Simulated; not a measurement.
The calculation used DFT PBE, scalar-relativistic, plane waves, PAW. Settings: cutoff 420 eV, Γ-centred meshes spaced at most about 0.3 Å⁻¹, and about 0.25 Å⁻¹ or finer for metals (2π included), Gaussian smearing. Cells run with spin keep no moment; the others have no spin polarisation.

Energies over the elements count from the elements' standard structures at the same level (N₂ as a molecule), with no fitted energy shifts.

All energies are static (0 K, no zero-point motion). Larger cells and other orderings weren't all tried, so the list isn't exhaustive.

A search for ScTi₃N₃ gave 4 distinct relaxed structures. Coordination counts N atoms around Sc and Ti (those within 1.25 times the shortest such distance or 1.15 times the sum of covalent radii, 1.27 where that leaves under three; a slash parts the counts of unlike sites). Cells relaxed within their symmetry can be saddle points.

Problem. What is the best candidate for ScTi₃N₃?

Solution. The one with space group P4/mmm (No. 123), reached from: a cell proposed by chemical analogy. It has a = 3.053 Å, c = 8.555 Å, 11.4 Å³/atom, no gap on the mesh. Sc has 6 N at 2.16–2.24 Å, 8 Ti at 3.00 Å and 4 Sc at 3.05 Å; Ti on a site of symmetry 4mm is surrounded by 5 N at 2.08–2.16 Å and 4 Sc at 3.00 Å; Ti on a site of symmetry 4/mmm has 2 N at 2.04 Å; N on a site of symmetry 4mm is surrounded by 1 Ti at 2.04 Å, 4 Ti at 2.16 Å and 1 Sc at 2.24 Å; 1 more site not described. Its energy over the elements is −1.53 eV/atom. It lies below the elements, which doesn't yet make it stable against other compounds or structures. An observed structure of this formula, if there is one, may be missing.

Space group P4/mmm (No. 123). a = 3.053 Å, b = 3.053 Å, c = 8.555 Å, α = 90.00°, β = 90.00°, γ = 90.00°
| atom | site | symmetry | x | y | z |
| --- | --- | --- | --- | --- | --- |
| Sc | 1a | 4/mmm | 0.0000 | 0.0000 | 0.0000 |
| Ti | 2h | 4mm | 0.5000 | 0.5000 | 0.7564 |
| Ti | 1b | 4/mmm | 0.0000 | 0.0000 | 0.5000 |
| N | 2g | 4mm | 0.0000 | 0.0000 | 0.7381 |
| N | 1c | 4/mmm | 0.5000 | 0.5000 | 0.0000 |

Problem. How much higher is the P4/mmm structure with 11.3 Å³/atom and coordination Sc 4, Ti 4/6 (reached from: a cell proposed by chemical analogy)?

Solution. 60 meV/atom. It has no gap on its mesh.

Problem. How much higher is the Pm-3m structure with 11.4 Å³/atom and coordination Sc 6, Ti 4 (reached from: a cell proposed by chemical analogy)?

Solution. 31 meV/atom. It has no gap on its mesh.
